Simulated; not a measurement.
The elements of this relaxed trial crystal are hidden behind letters.

```
lattice vectors (Å)
   4.2272    0.0000    0.0000
  -2.1136    3.6608    0.0000
   0.0000    0.0000   10.8067
fractional positions
X 0.3333 0.6667 0.2149
X 0.6667 0.3333 0.7851
Z 0.0000 0.0000 0.0000
Q 0.3333 0.6667 0.5373
Q 0.6667 0.3333 0.4627
```

Theory: DFT PBE, scalar-relativistic, plane waves, PAW. Cutoff 420 eV, Γ-centred 12×12×4 mesh (5-atom cell), Gaussian smearing of 0.10 eV, no spin polarisation.

- Space group: P-3m1 (No. 164)
- Conventional cell: a = 4.227 Å, c = 10.807 Å
- Volume per atom: 33.45 Å³
- Density: 5.90 g/cm³
- Energy over the elements: +0.23 eV/atom
- Gap on the 12×12×4 mesh of the 5-atom cell: 0 eV (a metal)

Energies are uncorrected and count from the elements' standard states at the same level.

Task: X is an s-block element of period 6, Z is a p-block element of period 5 and Q is a d-block element of period 5. Which elements are they?

Result: X = Ba, Z = Te, Q = Mo, so the formula is Ba2TeMo2. Density times volume gives a mean mass of 5.90 × 33.45/1.6605 = 118.9 u per atom, and this set has 118.8 u. Around Ba lie 3 Te at 3.37 Å, 4 Mo at 3.48–3.62 Å and 6 Ba at 4.23 Å; around Te lie 6 Ba at 3.37 Å and 6 Te at 4.23 Å; Mo has 3 Mo at 2.57 Å and 4 Ba at 3.48–3.62 Å. Other sets within the hints have nearly the same mass, so mass alone doesn't settle it; this one was computed.

Spin–orbit coupling, which can matter for Te, is left out. A structure relaxed within its symmetry needn't be a true minimum. Another cell of the same search, in I4/mmm, lies 162 meV/atom lower, so this cell isn't the stable form at this level.

Wall times with 5 atoms in the input, where recorded: PBE single point, 24 s; PBE cell relaxation (4 runs), 30 s to 5.9 min each. They ran on one thread of Arm Neoverse V1. Launch command: `dft run input.yaml --threads 1 --pin off --max-ram 2560MiB --backend cpu --events-out ev --progress --plain --runs-dir out`. This isn't a like-for-like benchmark. The hosts were shared, and the program was a development build.
